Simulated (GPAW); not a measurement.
# TaN (F-43m) in GPAW: further runs

Aim: see how the results for TaN move with the level of theory and the settings. Levels: r2SCAN+U, PBEsol. Tasks: single point.

Everything below comes from runs of GPAW 26.7.0. Logs are shortened: lines on timing, memory, paths and dates and some standing lists are left out, and cuts for length are marked. The log counts tension as positive stress, the text compression.

**1. The crystal as given**

It takes space group F-43m (No. 216, cubic). Conventional cell: a = 4.982 Å, b = 4.982 Å, c = 4.982 Å, α = 90.00°, β = 90.00°, γ = 90.00°. Around Ta (site symmetry -43m) lie 4 N at 2.16 Å. N (site symmetry -43m) has 4 Ta at 2.16 Å as nearest neighbours.

The cell comes from a database or a generator and needn't be the stable form of this composition.

**2. Single point, r2SCAN+U**

File run.py:

```python
from ase.dft.bandgap import bandgap
from ase.io import read, write
from ase.units import Bohr, GPa
from gpaw import GPAW, PW
from gpaw.elf import elf_from_dft_calculation

atoms = read('POSCAR')

calc = GPAW(mode=PW(800),
            xc='MGGA_X_R2SCAN+MGGA_C_R2SCAN',
            kpts={'size': (7, 7, 7), 'gamma': True},
            occupations={'name': 'methfessel-paxton', 'order': 0, 'width': 0.05},
            setups={'Ta': ':d,3.0'},
            nbands=19,
            convergence={'density': 1e-05, 'energy': 1e-05},
            maxiter=150,
            txt='gpaw.txt')
atoms.calc = calc
energy = atoms.get_potential_energy()
forces = atoms.get_forces()
stress = atoms.get_stress()
calc.write('gs.gpw')
write('result.traj', atoms)
print(f'Energy: {energy:.6f} eV')
print('Forces (eV/A):')
print(forces.round(4))
print('Stress (GPa):', (stress / GPa).round(3))
print('Fermi level:', round(calc.get_fermi_level(), 4), 'eV')
print(f'Gap: {bandgap(calc)[0]:.4f} eV, direct: {bandgap(calc, direct=True)[0]:.4f} eV')

# fields on the real-space grid
write('density.cube', atoms, data=calc.get_pseudo_density() * Bohr**3)
write('potential.cube', atoms, data=calc.get_electrostatic_potential())
write('elf.cube', atoms, data=elf_from_dft_calculation(calc).data)
```

File POSCAR:

```
TaN
1.0
    0.0000000000      2.4911437700      2.4911437700
    2.4911437700      0.0000000000      2.4911437700
    2.4911437700      2.4911437700      0.0000000000
Ta N
1 1
Direct
    0.0000000000      0.0000000000      0.0000000000
    0.2500000000      0.2500000000      0.2500000000
```

Potentials or basis: GPAW PAW data sets (gpaw-data 1.2.1), pw.

The run is started by

```console
OMP_NUM_THREADS=1 python run.py
```

gpaw.txt:

```text
__  _  _
 | _ |_)|_||  |
 |__||  | ||/\| - 26.7.0

Input parameters:
  mode=PW(ecut=800.0),
  convergence={'density': 1e-05, 'energy': 1e-05},
  kpts=MonkhorstPack(size=(7, 7, 7), gamma=True),
  maxiter=150,
  nbands=19,
  occupations=Occupations(name='methfessel-paxton', order=0, width=0.05),
  setups={'Ta': ':d,3.0'},
  xc=XC(name='MGGA_X_R2SCAN+MGGA_C_R2SCAN')

Diagonalizing LCAO Hamiltonian
Converting LCAO to pw mode

           N

       Ta

Atoms  # Å, Bohr magnetons
|   | symbol |        x |        y |        z |    initial magnetic moments |
|---|--------|----------|----------|----------|-----------------------------|
| 0 |     Ta | 0.000000 | 0.000000 | 0.000000 | ( 0.0000,  0.0000,  0.0000) |
| 1 |      N | 1.245572 | 1.245572 | 1.245572 | ( 0.0000,  0.0000,  0.0000) |

Unit cell  # Å
| periodic |        x |        y |        z |  lengths |    angles |
|----------|----------|----------|----------|----------|-----------|
|      yes | 0.000000 | 2.491144 | 2.491144 | 3.523009 | 60.000000 |
|      yes | 2.491144 | 0.000000 | 2.491144 | 3.523009 | 60.000000 |
|      yes | 2.491144 | 2.491144 | 0.000000 | 3.523009 | 60.000000 |

Number of symmetries: 24
Symmetry operations  # r_c * U_cc + t_c -> r_c
|    | kind |            matrix            |
|----|------|------------------------------|
|  0 |  E   |  1, 0, 0,  0, 1, 0,  0, 0, 1 |
|  1 |  σ   |  1, 0, 0,  0, 0, 1,  0, 1, 0 |
|  2 |  σ   |  1, 0,-1,  0, 1,-1,  0, 0,-1 |
|  3 |  C3  |  1, 0,-1,  0, 0,-1,  0, 1,-1 |
|  4 |  C3  |  1,-1, 0,  0,-1, 1,  0,-1, 0 |
|  5 |  σ   |  1,-1, 0,  0,-1, 0,  0,-1, 1 |
|  6 |  σ   |  0, 1, 0,  1, 0, 0,  0, 0, 1 |
|  7 |  C3  |  0, 1, 0,  0, 0, 1,  1, 0, 0 |
|  8 |  C2  |  0, 1,-1,  1, 0,-1,  0, 0,-1 |
|  9 |  S4  |  0, 1,-1,  0, 0,-1,  1, 0,-1 |
| 10 |  C3  |  0, 0, 1,  1, 0, 0,  0, 1, 0 |
| 11 |  σ   |  0, 0, 1,  0, 1, 0,  1, 0, 0 |
| 12 |  S4  |  0, 0,-1,  1, 0,-1,  0, 1,-1 |
| 13 |  C3  |  0, 0,-1,  0, 1,-1,  1, 0,-1 |
| 14 |  S4  |  0,-1, 1,  1,-1, 0,  0,-1, 0 |
| 15 |  C2  |  0,-1, 1,  0,-1, 0,  1,-1, 0 |
| 16 |  C3  |  0,-1, 0,  1,-1, 0,  0,-1, 1 |
| 17 |  S4  |  0,-1, 0,  0,-1, 1,  1,-1, 0 |
| 18 |  S4  | -1, 1, 0, -1, 0, 1, -1, 0, 0 |
| 19 |  C3  | -1, 1, 0, -1, 0, 0, -1, 0, 1 |
| 20 |  C3  | -1, 0, 1, -1, 1, 0, -1, 0, 0 |
| 21 |  S4  | -1, 0, 1, -1, 0, 0, -1, 1, 0 |
| 22 |  σ   | -1, 0, 0, -1, 1, 0, -1, 0, 1 |
| 23 |  C2  | -1, 0, 0, -1, 0, 1, -1, 1, 0 |

BZ-sampling:
  Number of BZ points: 343
  Number of IBZ points: 20

  Monkhorst-Pack size: [7, 7, 7]
  Monkhorst-Pack shift: [0, 0, 0]

K-points  # in reciprocal-cell coordinates
|     |                                coordinates |     weight |
|-----|--------------------------------------------|------------|
|   0 | (  0.00000000,   0.00000000,   0.00000000) | 0.00291545 |
|   1 | (  0.14285714,   0.14285714,   0.00000000) | 0.01749271 |
|   2 | (  0.14285714,   0.14285714,   0.14285714) | 0.02332362 |
|   3 | (  0.28571429,   0.14285714,   0.14285714) | 0.03498542 |
|   4 | (  0.28571429,   0.28571429,   0.00000000) | 0.01749271 |
|   5 | (  0.28571429,   0.28571429,   0.14285714) | 0.06997085 |
|   6 | (  0.28571429,   0.28571429,   0.28571429) | 0.02332362 |
|   7 | (  0.42857143,  -0.28571429,  -0.28571429) | 0.03498542 |
|   8 | (  0.42857143,   0.28571429,  -0.42857143) | 0.13994169 |
|   9 | (  0.42857143,   0.28571429,  -0.28571429) | 0.06997085 |
| ... |                                            |            |
|  19 | (  0.42857143,   0.42857143,   0.42857143) | 0.02332362 |

Plane wave coefficients: 1639
Cutoff: 800.0 eV

Spin-components: 1 (collinear spins)
Bands:           19
Projectors:      11
Spin-degeneracy: 2
Datatype:        complex128

Parallelization:
  kpt:    1
  domain: 1
  band:   1

Density:
  Valence electrons: 18.0
  Components: 1
  Grid points: [24 24 24]
  Charge: 0.0  # |e|

Potential:
  Grid points: [24 24 24]

species:
  Ta:
    name:    Tantalum
    Z:       73.0
    valence: 13
    core:    60
    charge:  0.0  # [|e|]
    Hubbard: {U: 3.0,  # eV
              l: 2,
              scale: True}
    compensation charges:
      type: gauss
      rc: 0.42  # [Å]
      lmax: 2
    cutoffs:
      filter: 2.36  # [Å]
      core: 3.45  # [Å]
    projectors
    | kind |    occ | energy [eV] | rcut [Å] |
    |------|--------|-------------|----------|
    |   5s |  2.000 |     -72.790 |    1.365 |
    |   6s |  2.000 |      -5.429 |    1.365 |
    |   5p |  6.000 |     -39.427 |    1.349 |
    |   6p |  0.000 |      -1.396 |    1.349 |
    |   5d |  3.000 |      -3.603 |    1.307 |
    |    d |        |      23.609 |    1.307 |

    Using partial waves for Ta as LCAO basis

  N:
    name:    Nitrogen
    Z:       7.0
    valence: 5
    core:    2
    charge:  0.0  # [|e|]
    compensation charges:
      type: gauss
      rc: 0.18  # [Å]
      lmax: 2
    cutoffs:
      filter: 1.11  # [Å]
      core: 0.96  # [Å]
    projectors
    | kind |    occ | energy [eV] | rcut [Å] |
    |------|--------|-------------|----------|
    |   2s |  2.000 |     -18.583 |    0.603 |
    |   2p |  3.000 |      -7.089 |    0.529 |
    |    s |        |       8.629 |    0.603 |
    |    p |        |      20.123 |    0.529 |
    |    d |        |       0.000 |    0.577 |

    Using partial waves for N as LCAO basis

Reference energy: -425654.162905  # eV

eigensolver:
  PPCG
  Converge bands: occupied
  niter=2

density mixing:
  MSR1-Mixer
  Pratt-step length: 0.05
  Maximum mixing coefficient: 0.75
  Old densities: 10
  SVD Regularization: 0.005
  Good broyden scale: 1.0
  Trust region scale: 1.0
  Backstep threshold: 4.0
  History deletion threshold: 6.0
  Fourier metric: weight=20.0, sigma=0.015

occupation numbers:
  Methfessel-Paxton:
    width: 0.0500  # eV
    order: 0

poisson solver:
  ecut: 6400.0  # eV

xc functional:
  name: MGGA_X_R2SCAN+MGGA_C_R2SCAN with 2 nearest neighbor stencil

convergence criteria:
- Maximum integral of absolute [dens]ity change: 1e-05 electrons / valence electron
- Maximum [total energy] change in last 3 cyles: 1e-05 eV / valence electron
- Maximum integral of absolute [eigenst]ate change: 4e-08 eV^2 / valence electron
maximum number of iterations: 150

SCF iterations
|iter     | |      energy | eigst |  dens |
|---------|-|-------------|-------|-------|
|iter:   1| |  -37.115111 | +0.04 |       |
|iter:   2| |  -31.724109 | -1.44 | -0.81 |
|iter:   3| |  -30.396827 | -1.05 | -0.86 |
|iter:   4| |  -30.474556 | -1.97 | -1.44 |
|iter:   5| |  -30.502479 | -2.73 | -1.67 |
|iter:   6| |  -30.503747 | -4.19 | -2.53 |
|iter:   7| |  -30.504090 | -4.82 | -2.95 |
|iter:   8| |  -30.504077 | -5.95 | -3.49 |
|iter:   9| |  -30.504013c| -5.99 | -3.78 |
|iter:  10| |  -30.504013c| -7.88c| -4.60 |
|iter:  11| |  -30.504012c| -7.92c| -5.12c|

Converged in 11 steps
Energy contributions relative to reference atoms: (reference = -425654.162905)

Energy contributions:
  Kinetic:          -2.137068
  Coulomb:          -3.292523
  Zero:             -0.085481
  External:          0.000000
  Xc:              -24.987128
  Entropy:          -0.003623
  Spinorbit:         0.000000
  ----------------------------
  Free energy:     -30.505823
  Extrapolated:    -30.504012

dipole moment: (-18.979842, -18.979842, -18.979842)  # |e|*Ang

Fermi level: 10.301
Eigenvalues  # (at kpt = [0.000, 0.000, 0.000])
| band index |      eig [eV] | occ [0-2] |
|------------|---------------|-----------|
|          0 |       -62.210 |     2.000 |
|          1 |       -28.012 |     2.000 |
|          2 |       -28.012 |     2.000 |
|          3 |       -28.012 |     2.000 |
|          4 |        -7.792 |     2.000 |
|          5 |         3.478 |     2.000 |
[... 9 lines left out ...]
|         15 |        22.398 |     0.000 |
|         16 |        22.398 |     0.000 |
|        ... |               |           |
|         18 |        29.291 |     0.000 |

No gap
No difference between direct/indirect transitions

Forces  # eV/Ang
|        x |        y |        z |
|----------|----------|----------|
|  0.00000 | -0.00000 |  0.00000 |  # Ta   0
| -0.00000 |  0.00000 | -0.00000 |  # N    1

Stress tensor  # eV/Ang^3
|         x |         y |         z |
|-----------|-----------|-----------|
|  0.159423 |  0.000000 | -0.000000 |
|  0.000000 |  0.159423 | -0.000000 |
| -0.000000 | -0.000000 |  0.159423 |

# Writing to gs.gpw (mode='')
```

Wall time 48 s (1 thread of Arm Neoverse V1, shared host); peak memory 0.28 GiB.

What came out:

```
Free energy            : -30.5058 eV
Pressure               : -25.5 GPa
Band gap on the k mesh : none (metal or under the smearing width)
```

Levels at points of the mesh, in eV from the Fermi level:
```csv
k point,band 6,band 7,band 8,band 9,band 10,band 11,band 12,band 13
"(0.00, 0.00, 0.00)",-6.82,-6.82,-6.82,-1.87,0.78,0.78,4.70,4.70
```

Caveat: the PAW data sets were made with another functional, which shifts forces and pressure a little; U without spin polarisation on a metal has little footing. The run has no spin-orbit coupling, so splittings on Ta are missing.

**3. Single point, PBEsol, collinear spin, ferromagnetic start**

File run.py:

```python
from ase import Atoms
from ase.dft.bandgap import bandgap
from ase.io import write
from ase.units import GPa
from gpaw import GPAW, PW, setup_paths

setup_paths.insert(0, '.')

atoms = Atoms(['Ta', 'N'],
              cell=[[0.0, 2.49114377, 2.49114377],
                    [2.49114377, 0.0, 2.49114377],
                    [2.49114377, 2.49114377, 0.0]],
              scaled_positions=[[0.0, 0.0, 0.0],
                                [0.25, 0.25, 0.25]],
              pbc=True)
atoms.set_initial_magnetic_moments([0.5, 0.0])

calc = GPAW(mode=PW(800),
            xc='PBEsol',
            kpts={'size': (7, 7, 7), 'gamma': True},
            occupations={'name': 'methfessel-paxton', 'order': 0, 'width': 0.05},
            nbands=19,
            convergence={'density': 1e-05, 'energy': 1e-05},
            maxiter=150,
            txt='gpaw.txt')
atoms.calc = calc
energy = atoms.get_potential_energy()
forces = atoms.get_forces()
stress = atoms.get_stress()
calc.write('gs.gpw')
write('result.traj', atoms)
print(f'Energy: {energy:.6f} eV')
print('Forces (eV/A):')
print(forces.round(4))
print('Stress (GPa):', (stress / GPa).round(3))
print('Moments:', calc.get_magnetic_moments().round(3))
print('Fermi level:', round(calc.get_fermi_level(), 4), 'eV')
print(f'Gap: {bandgap(calc)[0]:.4f} eV, direct: {bandgap(calc, direct=True)[0]:.4f} eV')
```

Potentials or basis: PAW data sets generated in the run's folder for this functional, pw.

The run is started by

```console
gpaw-setup -f PBEsol N Ta
OMP_NUM_THREADS=1 python run.py
```

Wall time 37 s (1 thread of Arm Neoverse V1, shared host); peak memory 0.18 GiB.

The run converged. Its results:

| Property | Result |
| --- | --- |
| Free energy | -20.3237 eV |
| Pressure | -30.9 GPa |
| Band gap on the k mesh | none (metal or under the smearing width) |
| Net moment | 0.00 μB per cell |

Levels at points of the mesh, in eV from the Fermi level:
Spin up:
```
           k point  band 6  band 7  band 8  band 9  band 10  band 11  band 12  band 13
(0.00, 0.00, 0.00)   -6.06   -6.06   -6.06   -1.31     0.34     0.34     4.87     4.87
```
Spin down:
| k point | band 7 | band 8 | band 9 | band 10 | band 11 | band 12 |
| --- | --- | --- | --- | --- | --- | --- |
| (0.00, 0.00, 0.00) | -6.06 | -6.06 | -1.31 | 0.34 | 0.34 | 4.87 |

Caveat: the pressure on the cell as given is tens of GPa. The run has no spin-orbit coupling, so splittings on Ta are missing.

**4. Single point, r2SCAN+U**

run.py: that of step 3 with these lines changed.

```diff
@@ -4,5 +4,3 @@
 from ase.units import GPa
-from gpaw import GPAW, PW, setup_paths
-
-setup_paths.insert(0, '.')
+from gpaw import GPAW, PW
 
@@ -15,8 +13,8 @@
               pbc=True)
-atoms.set_initial_magnetic_moments([0.5, 0.0])
 
 calc = GPAW(mode=PW(800),
-            xc='PBEsol',
+            xc='MGGA_X_R2SCAN+MGGA_C_R2SCAN',
             kpts={'size': (7, 7, 7), 'gamma': True},
             occupations={'name': 'methfessel-paxton', 'order': 0, 'width': 0.05},
+            setups={'Ta': ':d,5.0'},
             nbands=19,
@@ -35,3 +33,2 @@
 print('Stress (GPa):', (stress / GPa).round(3))
-print('Moments:', calc.get_magnetic_moments().round(3))
 print('Fermi level:', round(calc.get_fermi_level(), 4), 'eV')
```

Potentials or basis: GPAW PAW data sets (gpaw-data 1.2.1), pw.

The run is started by

```console
OMP_NUM_THREADS=1 python run.py
```

Wall time 53 s (1 thread of Arm Neoverse V1, shared host); peak memory 0.28 GiB.

The run converged. Its results:

- Free energy: -28.6027 eV
- Pressure: -21.2 GPa
- Band gap on the k mesh: none (metal or under the smearing width)

Levels at points of the mesh, in eV from the Fermi level:
| k point | band 5 | band 6 | band 7 | band 8 | band 9 | band 10 | band 11 | band 12 | band 13 | band 14 |
| --- | --- | --- | --- | --- | --- | --- | --- | --- | --- | --- |
| (0.00, 0.00, 0.00) | -18.26 | -7.02 | -7.02 | -7.02 | -2.15 | 1.46 | 1.46 | 4.43 | 4.43 | 4.43 |

Caveat: the PAW data sets were made with another functional, which shifts forces and pressure a little; U without spin polarisation on a metal has little footing. Spin-orbit coupling is left out, which matters for the levels of Ta.

**5. Summary**

```csv
level,potentials or basis,spin,U,gap on the mesh (eV),pressure (GPa)
r2SCAN+U,"GPAW PAW data sets (gpaw-data 1.2.1), pw",off,Ta d U = 3 eV,none,-25.5
PBEsol,"PAW data sets generated in the run's folder for this functional, pw","collinear, ferromagnetic start",-,none,-30.9
r2SCAN+U,"GPAW PAW data sets (gpaw-data 1.2.1), pw",off,Ta d U = 5 eV,none,-21.2
```

Alike in all rows: task single point; cell as given; k mesh 7 × 7 × 7; cutoff (eV) 800; smearing gaussian 0.05 eV.

Caveats: the PAW data sets were made with another functional, which shifts forces and pressure a little (some runs); U without spin polarisation on a metal has little footing (some runs); the pressure on the cell as given is tens of GPa (some runs).

Absolute energies hang on the potentials; compare differences alone.
